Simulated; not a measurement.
CaI2 built on the CdI2 prototype, relaxed with r2SCAN+rVV10, was run in a PAW code under altered settings. All numbers are computed, without spin polarisation but where a row says otherwise.

```xyz
3
Lattice="4.4680 0.0000 0.0000 -2.2340 3.8694 0.0000 0.0000 0.0000 6.9732" Properties=species:S:1:pos:R:3 pbc="T T T"
Ca    0.0000    0.0000    0.0000
I     0.0000    2.5796    1.7718
I     2.2340    1.2898    5.2013
```

The base run's other keys:
```yaml
kpoints:
  mp_grid: { grid: [6, 6, 2] }
hamiltonian:
  xc: hse06
scf:
  occupations: { method: fixed }
  n_extra_bands: 4
```

It takes 14 iterations with 2357 plane waves at 420 eV and 14 k points, and leaves a mean stress of +0.75 GPa. The gap over this mesh is 4.554 eV. It ran on 4 threads of Arm Neoverse N1, on a shared host.

Outcomes, with energy and stress as changes against the base:
```csv
setting,outcome,ΔF (meV/atom),Δ mean stress (GPa),gap on the mesh (eV),iterations,wall time
"PBE hybrid, exx coeff 0.75, omega 0.1 1/Å",converged,–,-0.6,7.744,23,53 s
"PBE hybrid, exx coeff 0.1, omega 0.2078 1/Å",converged,–,+0.1,3.904,12,34 s
hamiltonian.xc: wpbeh,converged,–,0.0,4.498,14,36 s
"PBE hybrid, exx coeff 0.4, omega 0.1 1/Å",converged,–,-0.2,5.745,19,44 s
scf.exx.max_outer_iter: 2,converged,0.0,0.0,4.554,18,36 s
basis.ecutwfc: 750,converged,-1.0,0.0,4.554,15,2.2 min
```
A dash marks a value that wasn't obtained or can't be compared. Stress is positive in compression. The base took 36 s. The base's mesh is coarse for a hybrid, so its own values aren't converged.

- PBE hybrid, exx coeff 0.75, omega 0.1 1/Å. That is 75 % exact exchange, screened with ω = 0.1 1/Å, against HSE06's 25 % screened at 0.208 1/Å. The mean stress moves by -0.6 GPa and the gap on the mesh by +3.190 eV (to 7.744). Totals of different functionals aren't comparable. The program warns that on this mesh the truncation of the exchange isn't bounded, so part of the change can be an error of the mesh.
- PBE hybrid, exx coeff 0.1, omega 0.2078 1/Å. That is 10 % exact exchange, screened with ω = 0.2078 1/Å, against HSE06's 25 % screened at 0.208 1/Å. The mean stress moves by +0.1 GPa and the gap on the mesh by -0.650 eV (to 3.904). Totals of different functionals aren't comparable.
- hamiltonian.xc: wpbeh. The mean stress moves by 0.0 GPa and the gap on the mesh by -0.056 eV (to 4.498). It's another functional on the same cell, so totals aren't comparable.
- PBE hybrid, exx coeff 0.4, omega 0.1 1/Å. That is 40 % exact exchange, screened with ω = 0.1 1/Å, against HSE06's 25 % screened at 0.208 1/Å. The mean stress moves by -0.2 GPa and the gap on the mesh by +1.191 eV (to 5.745). Totals of different functionals aren't comparable. The program warns that on this mesh the truncation of the exchange isn't bounded, so part of the change can be an error of the mesh.

Within 1 meV an atom, 0.1 GPa and 0.005 eV of the base stay: scf.exx.max_outer_iter: 2.

No spin-orbit coupling is included; it can move band edges with weight on the heavy atoms by tenths of an eV.

The stress of a hybrid is loosely converged in these runs.

The meshes of the hybrids are coarse, so their gaps aren't converged to the digits shown.
